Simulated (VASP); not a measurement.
**CuCl in VASP: one cell, several levels of theory**

CuCl built on the zincblende prototype, under -2.6 % strain along [111] alone is computed at one geometry. Runs: PBE, r2SCAN. The results are then set beside those of the unnamed code for the same cell.

Code: VASP 6.6.1. PAW datasets, plane waves. Spin-unpolarised throughout; all numbers are computed.

## (1) The cell

The cell comes from an earlier relaxation with r2SCAN in another program, then strained, with the atoms relaxed again.

The symmetry is R3m (No. 160, trigonal); a = 3.788 Å, c = 9.038 Å in the conventional setting, 18.72 Å³ an atom. Around Cu lie 4 Cl at 2.30–2.32 Å; around Cl lie 4 Cu at 2.30–2.32 Å.

Structure file:

```cif
data_structure
_symmetry_space_group_name_H-M 'P 1'
_symmetry_Int_Tables_number 1
_cell_length_a 3.7230
_cell_length_b 3.7230
_cell_length_c 3.7230
_cell_angle_alpha 61.165
_cell_angle_beta 61.165
_cell_angle_gamma 61.165
_cell_volume 37.44
loop_
_atom_site_label
_atom_site_type_symbol
_atom_site_fract_x
_atom_site_fract_y
_atom_site_fract_z
_atom_site_occupancy
Cu1 Cu 0.99688 0.99688 0.99688 1
Cl1 Cl 0.25312 0.25312 0.25312 1
```

## (2) Single point with PBE

The input, INCAR:

```
ENCUT = 520.000000
SIGMA = 0.020000
EDIFF = 1.00e-07
GGA = PE
PREC = Accurate
IBRION = -1
ISIF = 2
ISMEAR = -1
NBANDS = 16
NELM = 120
NSW = 0
LASPH = .TRUE.
LCHARG = .TRUE.
LELF = .TRUE.
LWAVE = .FALSE.
LREAL = .FALSE.
```

The input, KPOINTS:

```
KPOINTS created by Atomic Simulation Environment
0
Gamma
8 8 8
0 0 0
```

The input, KPOINTS_OPT:

```
special points
6
Reciprocal
0.0000000000 0.0000000000 0.0000000000 1
-0.5000000000 -0.5000000000 0.0000000000 1
-0.3750000000 -0.3750000000 0.2500000000 1
-0.3750000000 0.0000000000 0.3750000000 1
0.0000000000 0.0000000000 0.5000000000 1
-0.5000000000 -0.2500000000 0.2500000000 1
```

The input, POSCAR:

```
Cu Cl
 1.0000000000000000
    -0.0464317738000000    2.6323244096999998    2.6323244096999998
     2.6323244096999998   -0.0464317738000000    2.6323244096999998
     2.6323244096999998    2.6323244096999998   -0.0464317738000000
 Cu  Cl
   1   1
Cartesian
 -0.0162950299311520 -0.0162950299311520 -0.0162950299311520
  1.3208492913311520  1.3208492913311520  1.3208492913311518
```

Potentials: the recommended PBE PAW datasets, 18 valence electrons in the neutral cell.

Launch:

```console
$ mpirun -np 1 vasp_std
```

Standard output, without the iteration lines:

```text
POSCAR found type information on POSCAR CuCl
 POSCAR found :  2 types and       2 ions
 LDA part: xc-table for (Slater+PW92), standard interpolation
 POSCAR, INCAR and KPOINTS ok, starting setup
 FFT: planning ... GRIDC
 FFT: planning ... GRID_SOFT
 FFT: planning ... GRID
 WAVECAR not read
 entering main loop
 Start KPOINTS_OPT (optional k-point list driver)
k-point batch [1-6\6]
```

OSZICAR:

```text
N       E                     dE             d eps       ncg     rms          rms(c)
DAV:   1     0.113432272057E+03    0.11343E+03   -0.86113E+03  2112   0.142E+03
DAV:   2     0.237151353468E+01   -0.11106E+03   -0.10079E+03  2288   0.264E+02
DAV:   3    -0.633598681991E+01   -0.87075E+01   -0.85911E+01  2816   0.776E+01
DAV:   4    -0.653716436105E+01   -0.20118E+00   -0.20105E+00  2528   0.113E+01
DAV:   5    -0.654415744834E+01   -0.69931E-02   -0.69927E-02  2864   0.227E+00    0.572E+00
DAV:   6    -0.640528792294E+01    0.13887E+00   -0.15622E+00  2424   0.348E+01    0.340E+00
DAV:   7    -0.631490496038E+01    0.90383E-01   -0.49470E-01  2184   0.193E+01    0.202E+00
DAV:   8    -0.631279114185E+01    0.21138E-02   -0.15327E-02  3304   0.123E+00    0.706E-01
DAV:   9    -0.631248342254E+01    0.30772E-03   -0.33781E-03  2696   0.161E+00    0.673E-02
DAV:  10    -0.631252036892E+01   -0.36946E-04   -0.47330E-04  3368   0.411E-01    0.383E-02
DAV:  11    -0.631256993056E+01   -0.49562E-04   -0.97009E-05  2960   0.136E-01    0.206E-02
DAV:  12    -0.631256773094E+01    0.21996E-05   -0.61878E-06  3184   0.336E-02    0.109E-02
DAV:  13    -0.631256774598E+01   -0.15032E-07   -0.23618E-06  3248   0.263E-02    0.347E-03
DAV:  14    -0.631256782035E+01   -0.74371E-07   -0.15828E-07  2152   0.707E-03
   1 F= -.63125678E+01 E0= -.63125678E+01  d E =-.472436E-09
       N       E                     dE             ncg
DAV:   1     0.146981200667E+04   -0.28899E+04      192
DAV:   2     0.792748475858E+03   -0.67706E+03      216
DAV:   3     0.743513205564E+03   -0.49235E+02      248
DAV:   4     0.742449092158E+03   -0.10641E+01      256
DAV:   5     0.742406938594E+03   -0.42154E-01      232
DAV:   6     0.742405196984E+03   -0.17416E-02      272
DAV:   7     0.742405129506E+03   -0.67478E-04      264
DAV:   8     0.742405129364E+03   -0.14171E-06      240
DAV:   9     0.742405129361E+03   -0.28954E-08      176
```

The lines after F= are the extra pass for the points of KPOINTS_OPT, at fixed density; their E is not a total energy.

OUTCAR, selected sections:

```text
k-points           NKPTS =     65   k-points in BZ     NKDIM =     65   number of bands    NBANDS=     16

   NELECT =      18.0000    total number of electrons

   dimension x,y,z NGX =    28 NGY =   28 NGZ =   28
   dimension x,y,z NGXF=    56 NGYF=   56 NGZF=   56

  energy-cutoff  :      520.00
  volume of cell :       37.44
      direct lattice vectors                 reciprocal lattice vectors
    -0.046431774  2.632324410  2.632324410    -0.184992944  0.188314640  0.188314640
     2.632324410 -0.046431774  2.632324410     0.188314640 -0.184992944  0.188314640
     2.632324410  2.632324410 -0.046431774     0.188314640  0.188314640 -0.184992944

 k-points in reciprocal lattice and weights: KPOINTS created by Atomic Simulation Env
   0.00000000  0.00000000  0.00000000       0.002
   0.12500000 -0.00000000 -0.00000000       0.012
   0.25000000 -0.00000000 -0.00000000       0.012
   0.37500000 -0.00000000 -0.00000000       0.012
   0.50000000 -0.00000000 -0.00000000       0.006
   0.12500000  0.12500000 -0.00000000       0.012
   0.25000000  0.12500000 -0.00000000       0.023
   0.37500000  0.12500000 -0.00000000       0.023
[... 57 more k-points ...]

 E-fermi :   4.8015

 k-point     1 :       0.0000    0.0000    0.0000
  band No.  band energies     occupation
      1     -12.8762      2.00000
      2      -0.7861      2.00000
      3      -0.7861      2.00000
      4      -0.6039      2.00000
      5       2.7876      2.00000
      6       2.7876      2.00000
      7       4.4046      2.00000
      8       4.4756      2.00000
      9       4.4756      2.00000
     10       5.1131      0.00000
     11      11.0791      0.00000
     12      11.0791      0.00000
     13      11.4965      0.00000
     14      16.2953      0.00000
     15      16.2953      0.00000
     16      17.5410      0.00000

 k-point     2 :       0.1250   -0.0000   -0.0000
  band No.  band energies     occupation
      1     -12.8072      2.00000
      2      -1.0797      2.00000
      3      -0.7716      2.00000
      4      -0.6169      2.00000
      5       2.7742      2.00000
      6       2.7802      2.00000
      7       4.0462      2.00000
      8       4.3470      2.00000
      9       4.3781      2.00000
     10       5.8033      0.00000
     11      10.8142      0.00000
     12      11.3191      0.00000
     13      11.6434      0.00000
     14      15.7175      0.00000
     15      15.7965      0.00000
     16      17.9233      0.00000

 k-point     3 :       0.2500   -0.0000   -0.0000
  band No.  band energies     occupation
      1     -12.6334      2.00000
      2      -1.7319      2.00000
      3      -0.7384      2.00000
      4      -0.6201      2.00000
      5       2.7640      2.00000
      6       2.7882      2.00000
      7       3.5036      2.00000
      8       4.1398      2.00000
      9       4.1706      2.00000
     10       6.8287      0.00000
     11      10.5717      0.00000
     12      11.7266      0.00000
     13      11.8738      0.00000
     14      15.4117      0.00000
     15      15.6647      0.00000
     16      17.0439      0.00000

 k-point     4 :       0.3750   -0.0000   -0.0000
  band No.  band energies     occupation
      1     -12.4481      2.00000
      2      -2.3131      2.00000
      3      -0.7083      2.00000
      4      -0.6246      2.00000
      5       2.7986      2.00000
      6       2.8433      2.00000
      7       3.0753      2.00000
      8       3.8788      2.00000
      9       3.9625      2.00000
     10       7.4034      0.00000
     11      11.0160      0.00000
     12      11.7994      0.00000
     13      11.8024      0.00000
     14      16.3127      0.00000
     15      16.5986      0.00000
     16      16.7302      0.00000

 k-point     5 :       0.5000   -0.0000   -0.0000
  band No.  band energies     occupation
      1     -12.3677      2.00000
      2      -2.5407      2.00000
      3      -0.6967      2.00000
      4      -0.6278      2.00000
      5       2.8345      2.00000
      6       2.8751      2.00000
      7       2.9244      2.00000
      8       3.7546      2.00000
      9       3.8591      2.00000
     10       7.5143      0.00000
     11      11.4276      0.00000
     12      11.7266      0.00000
     13      11.7480      0.00000
     14      16.7013      0.00000
     15      17.4380      0.00000
     16      17.8332      0.00000

[... the tables of k-points 6 to 65 left out ...]

  Total        0.8751012      0.8751012      0.8751012      0.0510827      0.0510827      0.0510827
  in kB       37.4438373     37.4438373     37.4438373      2.1857269      2.1857269      2.1857269
  external PRESSURE =      37.4438373 kB  Pullay stress =       0.0000000 kB

 POSITION                                       TOTAL-FORCE (eV/Angst)
 -----------------------------------------------------------------------------------
      5.20192      5.20192      5.20192        -0.001560     -0.001560     -0.001560
      1.32085      1.32085      1.32085         0.001560      0.001560      0.001560
 -----------------------------------------------------------------------------------
    total drift:                               -0.000131     -0.000131     -0.000131

  FREE ENERGIE OF THE ION-ELECTRON SYSTEM (eV)
  ---------------------------------------------------
  free  energy   TOTEN  =        -6.3125678203 eV

  energy  without entropy=       -6.3125678199  energy(sigma->0) =       -6.31256782
```

Hardware: 1 MPI rank of Intel Xeon Platinum 8488C, shared host.

The levels at the points of KPOINTS_OPT are read from vasprun.xml.

Levels at the named points, in eV from the top of band v (v: the last filled band by count, c: the next):

| point | v−1 | v | c | c+1 |
| --- | --- | --- | --- | --- |
| Γ | 0.00 | 0.00 | 0.64 | 6.60 |
| X | -1.26 | -1.26 | 3.36 | 4.58 |
| U | -1.15 | -1.01 | 4.09 | 5.41 |
| K | -1.18 | -1.00 | 4.33 | 5.20 |
| L | -0.72 | -0.62 | 3.04 | 6.95 |
| W | -1.27 | -0.91 | 5.03 | 5.52 |

The PBE gap is 0.64 eV, direct at Γ. Pressure: 3.74 GPa; the forces vanish within 0.01 eV/Å.

The maps below are laid out on this run's own conventional cell (a, b, c = 3.788, 3.788, 9.038 Å).

Density in a lattice plane of the grid's cell (edges 3.79 and 9.04 Å, at 0.000 of the third edge), which holds Cu and Cl.

Ten even steps from '0' (0.01 e/Å³) to '9' (17.88 e/Å³):
```
4200000002
0000000000
0000000000
0000000000
0000000000
0000000000
0000000000
0000000000
0000000000
0000000000
0000000000
0000000000
0000000000
0000000000
0000000000
0000000000
0000000000
0000000000
3100000001
9500000005
```
Columns run along the first of these edges and rows up along the second, over one cell in 10 and 20 even steps from the bottom left corner. Atoms in the plane (fractional): Cu at (1.00, 1.00), Cl at (1.00, 0.25).

ELF in the same plane.

Values, 12 rows by 6 columns:
```
0.16 0.16 0.42 0.71 0.42 0.16
0.12 0.08 0.23 0.40 0.23 0.08
0.02 0.03 0.08 0.10 0.08 0.03
0.02 0.07 0.17 0.18 0.17 0.07
0.01 0.09 0.42 0.59 0.42 0.09
0.01 0.03 0.23 0.41 0.23 0.03
0.26 0.11 0.08 0.13 0.08 0.11
0.85 0.80 0.19 0.17 0.19 0.80
0.23 0.84 0.43 0.11 0.43 0.84
0.88 0.78 0.24 0.03 0.24 0.78
0.15 0.15 0.08 0.04 0.08 0.15
0.00 0.09 0.18 0.46 0.18 0.09
```
Columns run along the first of these edges and rows up along the second, over one cell in 6 and 12 even steps from the bottom left corner. Atoms in the plane (fractional): Cu at (1.00, 1.00), Cl at (1.00, 0.25).

Both are smooth fields of the valence electrons: close to the nuclei they are not physical.

The highest ELF values outside the cores: 0.88 in the shell around Cl, 0.8 Å from Cl.

## (3) r2SCAN

The input, INCAR:

```
ENCUT = 520.000000
SIGMA = 0.010000
EDIFF = 1.00e-07
ALGO = Normal
METAGGA = R2SCAN
PREC = Accurate
IBRION = -1
ISIF = 2
ISMEAR = 0
NBANDS = 16
NELM = 120
NSW = 0
LASPH = .TRUE.
LCHARG = .FALSE.
LWAVE = .FALSE.
LREAL = .FALSE.
```

KPOINTS is that of step 2.

KPOINTS_OPT is that of step 2.

POSCAR is that of step 2.

Launch:

```console
$ mpirun -np 1 vasp_std
```

Printed to the terminal (iteration lines stand in OSZICAR):

```text
POSCAR found type information on POSCAR CuCl
 POSCAR found :  2 types and       2 ions
 -----------------------------------------------------------------------------
|                                                                             |
|                                                                             |
|     You enforced a specific xc type in the INCAR file but a different       |
|     I HOPE YOU KNOW WHAT YOU ARE DOING!                                     |
|                                                                             |
 -----------------------------------------------------------------------------

 LDA part: xc-table for (None), standard interpolation
 POSCAR, INCAR and KPOINTS ok, starting setup
 FFT: planning ... GRIDC
 FFT: planning ... GRID_SOFT
 FFT: planning ... GRID
 WAVECAR not read
 entering main loop
 Start KPOINTS_OPT (optional k-point list driver)
k-point batch [1-6\6]
```

OSZICAR:

```text
N       E                     dE             d eps       ncg     rms          rms(c)
DAV:   1     0.100157265220E+03    0.10016E+03   -0.87349E+03  2112   0.144E+03
DAV:   2    -0.128534155522E+02   -0.11301E+03   -0.10251E+03  2296   0.269E+02
DAV:   3    -0.216112496197E+02   -0.87578E+01   -0.86388E+01  2784   0.791E+01
DAV:   4    -0.218070186153E+02   -0.19577E+00   -0.19563E+00  2512   0.113E+01
DAV:   5    -0.218139003029E+02   -0.68817E-02   -0.68813E-02  2864   0.230E+00    0.649E+00
DAV:   6    -0.182919014119E+02    0.35220E+01   -0.51128E+00  2120   0.559E+01    0.451E+00
DAV:   7    -0.179648596798E+02    0.32704E+00   -0.92209E-01  2240   0.285E+01    0.243E+00
DAV:   8    -0.179783140167E+02   -0.13454E-01   -0.30065E-01  2536   0.137E+01    0.124E+00
DAV:   9    -0.179599794085E+02    0.18335E-01   -0.63778E-02  2664   0.733E+00    0.146E-01
DAV:  10    -0.179606134766E+02   -0.63407E-03   -0.35161E-03  2544   0.524E-01    0.116E-01
DAV:  11    -0.179604042555E+02    0.20922E-03   -0.80980E-04  2856   0.530E-01    0.779E-02
DAV:  12    -0.179602989042E+02    0.10535E-03   -0.49262E-04  3440   0.533E-01    0.707E-02
DAV:  13    -0.179602792657E+02    0.19638E-04   -0.12041E-04  2896   0.147E-01    0.345E-02
DAV:  14    -0.179602778334E+02    0.14323E-05   -0.13938E-05  3232   0.895E-02    0.862E-03
DAV:  15    -0.179602772061E+02    0.62735E-06   -0.21029E-06  3200   0.121E-02    0.570E-03
DAV:  16    -0.179602782626E+02   -0.10566E-05   -0.95096E-07  2808   0.110E-02    0.106E-03
DAV:  17    -0.179602782523E+02    0.10333E-07   -0.27872E-08  1320   0.194E-03
   1 F= -.17960278E+02 E0= -.17960278E+02  d E =-.207213E-39
       N       E                     dE             ncg
DAV:   1     0.145433686579E+04   -0.29054E+04      192
DAV:   2     0.756260279494E+03   -0.69808E+03      216
DAV:   3     0.705770835489E+03   -0.50489E+02      248
DAV:   4     0.704714938553E+03   -0.10559E+01      256
DAV:   5     0.704673944435E+03   -0.40994E-01      248
DAV:   6     0.704672706402E+03   -0.12380E-02      272
DAV:   7     0.704672663425E+03   -0.42977E-04      272
DAV:   8     0.704672663340E+03   -0.85597E-07      224
```

Parts of OUTCAR:

```text
k-points           NKPTS =     65   k-points in BZ     NKDIM =     65   number of bands    NBANDS=     16

   NELECT =      18.0000    total number of electrons

   dimension x,y,z NGX =    28 NGY =   28 NGZ =   28
   dimension x,y,z NGXF=    56 NGYF=   56 NGZF=   56

  energy-cutoff  :      520.00
  volume of cell :       37.44
      direct lattice vectors                 reciprocal lattice vectors
    -0.046431774  2.632324410  2.632324410    -0.184992944  0.188314640  0.188314640
     2.632324410 -0.046431774  2.632324410     0.188314640 -0.184992944  0.188314640
     2.632324410  2.632324410 -0.046431774     0.188314640  0.188314640 -0.184992944

 k-points in reciprocal lattice and weights: KPOINTS created by Atomic Simulation Env
   0.00000000  0.00000000  0.00000000       0.002
   0.12500000 -0.00000000 -0.00000000       0.012
   0.25000000 -0.00000000 -0.00000000       0.012
   0.37500000 -0.00000000 -0.00000000       0.012
   0.50000000 -0.00000000 -0.00000000       0.006
   0.12500000  0.12500000 -0.00000000       0.012
   0.25000000  0.12500000 -0.00000000       0.023
   0.37500000  0.12500000 -0.00000000       0.023
[... 57 more k-points ...]

 E-fermi :   4.3921

 k-point     1 :       0.0000    0.0000    0.0000
  band No.  band energies     occupation
      1     -13.8676      2.00000
      2      -1.2173      2.00000
      3      -1.2173      2.00000
      4      -1.0313      2.00000
      5       2.6263      2.00000
      6       2.6263      2.00000
      7       4.2274      2.00000
      8       4.3023      2.00000
      9       4.3023      2.00000
     10       5.2951      0.00000
     11      11.3502      0.00000
     12      11.3502      0.00000
     13      11.7827      0.00000
     14      16.5857      0.00000
     15      16.5857      0.00000
     16      17.8282      0.00000

 k-point     2 :       0.1250   -0.0000   -0.0000
  band No.  band energies     occupation
      1     -13.7983      2.00000
      2      -1.5080      2.00000
      3      -1.2031      2.00000
      4      -1.0451      2.00000
      5       2.6130      2.00000
      6       2.6187      2.00000
      7       3.8993      2.00000
      8       4.1709      2.00000
      9       4.2047      2.00000
     10       5.9647      0.00000
     11      11.0610      0.00000
     12      11.5975      0.00000
     13      11.9345      0.00000
     14      15.9747      0.00000
     15      16.0561      0.00000
     16      18.1788      0.00000

 k-point     3 :       0.2500   -0.0000   -0.0000
  band No.  band energies     occupation
      1     -13.6242      2.00000
      2      -2.1626      2.00000
      3      -1.1705      2.00000
      4      -1.0497      2.00000
      5       2.6032      2.00000
      6       2.6263      2.00000
      7       3.3430      2.00000
      8       3.9653      2.00000
      9       3.9932      2.00000
     10       7.0313      0.00000
     11      10.7772      0.00000
     12      12.0013      0.00000
     13      12.1550      0.00000
     14      15.6658      0.00000
     15      15.9298      0.00000
     16      17.2635      0.00000

 k-point     4 :       0.3750   -0.0000   -0.0000
  band No.  band energies     occupation
      1     -13.4392      2.00000
      2      -2.7519      2.00000
      3      -1.1407      2.00000
      4      -1.0551      2.00000
      5       2.6389      2.00000
      6       2.6816      2.00000
      7       2.9072      2.00000
      8       3.7022      2.00000
      9       3.7837      2.00000
     10       7.6278      0.00000
     11      11.2101      0.00000
     12      12.0370      0.00000
     13      12.0446      0.00000
     14      16.6346      0.00000
     15      16.8381      0.00000
     16      17.0592      0.00000

 k-point     5 :       0.5000   -0.0000   -0.0000
  band No.  band energies     occupation
      1     -13.3589      2.00000
      2      -2.9834      2.00000
      3      -1.1293      2.00000
      4      -1.0585      2.00000
      5       2.6758      2.00000
      6       2.7116      2.00000
      7       2.7570      2.00000
      8       3.5764      2.00000
      9       3.6792      2.00000
     10       7.7373      0.00000
     11      11.6277      0.00000
     12      11.9492      0.00000
     13      11.9680      0.00000
     14      16.9607      0.00000
     15      17.8073      0.00000
     16      18.2121      0.00000

[... the tables of k-points 6 to 65 left out ...]

  Total        0.3744759      0.3744759      0.3744759      0.0524846      0.0524846      0.0524846
  in kB       16.0230784     16.0230784     16.0230784      2.2457116      2.2457116      2.2457116
  external PRESSURE =      16.0230784 kB  Pullay stress =       0.0000000 kB

 POSITION                                       TOTAL-FORCE (eV/Angst)
 -----------------------------------------------------------------------------------
      5.20192      5.20192      5.20192        -0.003296     -0.003296     -0.003296
      1.32085      1.32085      1.32085         0.003296      0.003296      0.003296
 -----------------------------------------------------------------------------------
    total drift:                               -0.003131     -0.003131     -0.003131

  FREE ENERGIE OF THE ION-ELECTRON SYSTEM (eV)
  ---------------------------------------------------
  free  energy   TOTEN  =       -17.9602782523 eV

  energy  without entropy=      -17.9602782523  energy(sigma->0) =      -17.96027825
```

Hardware: 1 MPI rank of Intel Xeon Platinum 8488C, shared host.

The levels at the points of KPOINTS_OPT are read from vasprun.xml.

Levels at the named points, in eV from the top of band v (v: the last filled band by count, c: the next):

| point | v−1 | v | c | c+1 |
| --- | --- | --- | --- | --- |
| Γ | 0.00 | 0.00 | 0.99 | 7.05 |
| X | -1.27 | -1.26 | 3.60 | 4.93 |
| U | -1.14 | -1.01 | 4.37 | 5.82 |
| K | -1.17 | -1.00 | 4.60 | 5.61 |
| L | -0.73 | -0.62 | 3.44 | 7.33 |
| W | -1.27 | -0.90 | 5.28 | 6.00 |

r2SCAN gives a direct gap of 0.99 eV at Γ. The pressure is 1.60 GPa; the forces vanish within 0.01 eV/Å.

## (4) Results

```
 level  gap (eV)  pressure (GPa)  unnamed: gap (eV)  unnamed: pressure (GPa)
   PBE      0.64            3.74              0.63                    3.59
r2SCAN      0.99            1.60              1.01                    1.55
```

In words: The gap runs from 0.64 eV (PBE) to 0.99 eV (r2SCAN). At this one volume the pressure spans 1.6 GPa (r2SCAN) to 3.7 GPa (PBE): PBE wants the largest cell and r2SCAN the smallest. The two programs agree on the gap within 0.03 eV, far less than the spread between functionals. Datasets and cutoffs are each program's own. VASP's cell holds 18 valence electrons and the unnamed code's 26.

Wall times with 2 atoms in the input: PBE single point, 52 s; r2SCAN single point, 2.7 min. They ran on one MPI rank of Intel Xeon Platinum 8488C. This isn't a like-for-like benchmark. The machines were shared, so the times are rough.
